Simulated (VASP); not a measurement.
# BN: G0W0 levels extrapolated to a complete basis

BN, F-43m (no. 216), 2 atoms in the cell. PBE, G0W0 extrapolated in the basis; PAW potentials N_GW, B_GW (PBE set).

GW scheme: G0W0; Iterations: 1; Response cutoff over orbital cutoff: 0.667; Orbital cutoffs (eV): (450 560 710); Frequency points: 48.

## Input

INCAR.step1:
```
  PREC = Accurate
  ENCUT = 450
  ISMEAR = 0
  SIGMA = 0.05
  LASPH = T
  LREAL = F
  GGA = PE
  ALGO = Normal
  EDIFF = 1E-8
  NELM = 150
  LWAVE = T
  LCHARG = F
```

INCAR.step2, as INCAR.step1 but for:
```
- ALGO = Normal
- NELM = 150
+ ALGO = Exact
+ NELM = 1
+ ISTART = 1
+ NBANDS = 266
+ LOPTICS = T
```

INCAR.step3:
```
  PREC = Accurate
  ENCUT = 450
  ISMEAR = 0
  SIGMA = 0.05
  LASPH = T
  LREAL = F
  GGA = PE
  ALGO = EVGW0
  NBANDS = 268
  NBANDSGW = 8
  ENCUTGW = 300
  NOMEGA = 48
  PRECFOCK = Fast
  ISTART = 1
  LWAVE = F
  LCHARG = F
  NELMGW = 1
```

INCAR.step4:
```
  PREC = Accurate
  ENCUT = 560
  ISMEAR = 0
  SIGMA = 0.05
  LASPH = T
  LREAL = F
  GGA = PE
  ALGO = Normal
  EDIFF = 1E-8
  NELM = 150
  LWAVE = T
  LCHARG = F
```

INCAR.step5, as INCAR.step4 but for:
```
- ALGO = Normal
- NELM = 150
+ ALGO = Exact
+ NELM = 1
+ ISTART = 1
+ NBANDS = 368
+ LOPTICS = T
```

INCAR.step6:
```
  PREC = Accurate
  ENCUT = 560
  ISMEAR = 0
  SIGMA = 0.05
  LASPH = T
  LREAL = F
  GGA = PE
  ALGO = EVGW0
  NBANDS = 368
  NBANDSGW = 8
  ENCUTGW = 373
  NOMEGA = 48
  PRECFOCK = Fast
  ISTART = 1
  LWAVE = F
  LCHARG = F
  NELMGW = 1
```

INCAR.step7:
```
  PREC = Accurate
  ENCUT = 710
  ISMEAR = 0
  SIGMA = 0.05
  LASPH = T
  LREAL = F
  GGA = PE
  ALGO = Normal
  EDIFF = 1E-8
  NELM = 150
  LWAVE = T
  LCHARG = F
```

INCAR.step8, as INCAR.step7 but for:
```
- ALGO = Normal
- NELM = 150
+ ALGO = Exact
+ NELM = 1
+ ISTART = 1
+ NBANDS = 531
+ LOPTICS = T
```

INCAR.step9:
```
  PREC = Accurate
  ENCUT = 710
  ISMEAR = 0
  SIGMA = 0.05
  LASPH = T
  LREAL = F
  GGA = PE
  ALGO = EVGW0
  NBANDS = 532
  NBANDSGW = 8
  ENCUTGW = 473
  NOMEGA = 48
  PRECFOCK = Fast
  ISTART = 1
  LWAVE = F
  LCHARG = F
  NELMGW = 1
```

KPOINTS:
```
k-points
0
Gamma
  2 2 2
```

POSCAR:
```
BN
1.0
    0.0000000000      1.8130010000      1.8130010000
    1.8130010000      0.0000000000      1.8130010000
    1.8130010000      1.8130010000      0.0000000000
N B
1 1
Direct
    0.2500000000      0.2500000000      0.2500000000
    0.0000000000      0.0000000000      0.0000000000
```

Commands (each step's output is kept before the next begins):
```
cat potpaw_PBE.64/N_GW/POTCAR potpaw_PBE.64/B_GW/POTCAR > POTCAR
cp INCAR.step1 INCAR
mpirun -np 4 vasp_std > vasp.out
cp INCAR.step2 INCAR
mpirun -np 4 vasp_std > vasp.out
cp INCAR.step3 INCAR
mpirun -np 4 vasp_std > vasp.out
rm WAVECAR CHG WAVEDER
cp INCAR.step4 INCAR
mpirun -np 4 vasp_std > vasp.out
cp INCAR.step5 INCAR
mpirun -np 4 vasp_std > vasp.out
cp INCAR.step6 INCAR
mpirun -np 4 vasp_std > vasp.out
rm WAVECAR CHG WAVEDER
cp INCAR.step7 INCAR
mpirun -np 4 vasp_std > vasp.out
cp INCAR.step8 INCAR
mpirun -np 4 vasp_std > vasp.out
cp INCAR.step9 INCAR
mpirun -np 4 vasp_std > vasp.out
```

## Result

- Gap on the mesh, extrapolated (eV): 5.42
- Gap at the zone centre, extrapolated (eV): 10.43
- Shift of the valence top, extrapolated (eV): -1.32
- Shift of the conduction bottom, extrapolated (eV): 0.01
- Largest miss of the line in the mesh gap (eV): 0.001

Levels against the basis:

| orbital cutoff (eV) | plane waves | bands | gap (eV) | gap at the zone centre (eV) | shift of the valence top (eV) | shift of the conduction bottom (eV) |
|---|---|---|---|---|---|---|
| 450 | 266 | 268 | 5.342 | 10.282 | -1.145 | 0.116 |
| 560 | 368 | 368 | 5.364 | 10.316 | -1.191 | 0.086 |
| 710 | 531 | 532 | 5.383 | 10.359 | -1.235 | 0.061 |

Limits: only the basis is extrapolated; the 2 × 2 × 2 mesh is far from converged.

VASP 6.6.1 took 14 s on 4 cores (AMD EPYC 9R45 (Zen 5)), a shared host.
